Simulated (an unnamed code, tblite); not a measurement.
Na2Te: GFN1-xTB, run from Python

These are simulated results from tblite 0.8.0, not measurements. The cell was built from a prototype and was relaxed with r2SCAN in plane waves (unnamed code). Not every such cell is a known phase. All runs are without spin polarisation.

Space group Fm-3m (No. 225), cubic; conventional cell a = 7.278 Å, 32.13 Å³ an atom. Te has 8 Na at 3.15 Å; Na has 4 Te at 3.15 Å.

tblite solves periodic systems at the zone centre alone, so the script builds a cluster of 2×2×2 conventional cells (96 atoms), which folds in a coarse mesh of k points.

Input script:

```python
import json
from ase import Atoms
from ase.build import make_supercell
from ase.units import Bohr, GPa, Hartree
from tblite.interface import Calculator

atoms = Atoms(['Te', 'Na', 'Na'],
              cell=[[0.0, 3.639081, 3.639081], [3.639081, -0.0, 3.639081], [3.639081, 3.639081, 0.0]],
              scaled_positions=[[-0.0, 0.0, 0.0], [0.25, 0.25, 0.25], [0.75, 0.75, 0.75]],
              pbc=True)
cluster = make_supercell(atoms, [[-2, 2, 2], [2, -2, 2], [2, 2, -2]])
calc = Calculator('GFN1-xTB', cluster.numbers, cluster.positions / Bohr, lattice=cluster.cell[:] / Bohr, periodic=cluster.pbc)
calc.set('temperature', 0.02 / Hartree)
calc.set('max-iter', 150)
res = calc.singlepoint()
levels = res.get('orbital-energies') * Hartree
nv = round(res.get('orbital-occupations').sum() / 2)
cells = len(cluster) // len(atoms)
out = {'energy_per_cell': res.get('energy') * Hartree / cells, 'homo': levels[nv - 1], 'lumo': levels[nv],
       'stress': (-res.get('virial') * Hartree / cluster.get_volume() / GPa).tolist(), 'charges': res.get('charges')[:len(atoms)].tolist(), 'electrons': 2 * nv / cells}
json.dump(out, open('results.json', 'w'))
for key, value in out.items():
    print(key, value)
```

Command: `python run.py`.

Output:

```
------------------------------------------------------------
  cycle        total energy    energy error   density error
------------------------------------------------------------
      1     -142.9595389160  -1.4254414E+02   6.4556767E-01
      2     -143.6540056592  -6.9446674E-01   3.4590824E-01
      3     -144.1429934035  -4.8898774E-01   2.5143607E-01
      4     -145.0205703863  -8.7757698E-01   2.4984999E-02
      5     -145.0433392396  -2.2768853E-02   9.6651587E-04
      6     -145.0433041915   3.5048091E-05   1.0004227E-03
      7     -145.0433487330  -4.4541489E-05   3.9522843E-05
      8     -145.0433487962  -6.3174866E-08   3.6097497E-07
------------------------------------------------------------

energy_per_cell -123.33845482373393
homo -5.93701948151675
lumo -3.5539658726726784
stress [[-2.0627063289435656, 6.6193406010918435e-06, 6.61934059460162e-06], [6.61934060110161e-06, -2.062706328944371, 6.619340509005608e-06], [6.619340594594665e-06, 6.6193405089919385e-06, -2.0627063289439773]]
charges [-0.6739337853906677, 0.33698897723899296, 0.33696754979046367]
electrons 8.0
```

The cycle table is in hartree for the whole cluster, and the lines after it are in eV (the energy for one cell). The printed stress is in GPa and positive in compression, and the pressure is its mean diagonal.

GFN1-xTB gives a gap of 2.38 eV. On the same cell, plane-wave PBE (unnamed code, 6×6×6 k points and the special points) gives a gap of 2.09 eV and r2SCAN a gap of 2.67 eV; on shared hosts these took about 2.1 and 5.5 core-seconds on the 3-atom cell. Spin-orbit coupling, left out in all these runs, can cut or reorder the gap by tenths of an eV, up to about 1 eV with Pb or Bi. xTB was fitted to molecules, so gaps, charges and pressures of solids can be far off, and the gap also depends on the size of the cluster.

The same script was run on cells scaled at fixed shape and fractional coordinates:

```csv
volume (Å³/atom),energy (meV/atom),"pressure (GPa, positive in compression)",gap (eV)
28.27,-13.7,1.28,3.38
30.20,-16.8,-0.65,2.84
32.13,0.0,-2.06,2.38
34.06,31.5,-3.12,1.99
35.98,73.9,-3.90,1.65
```

A Birch-Murnaghan fit puts the minimum at 29.48 Å³/atom, 8.3 % below the given cell, with a bulk modulus of 28 GPa at fixed shape.

xTB was fitted mostly to molecules, and a small cluster samples few k points, so gaps, pressures and kinks along a curve can be far from a solid's.

No spin-orbit coupling is included; it can move band edges with weight on the heavy atoms by tenths of an eV.
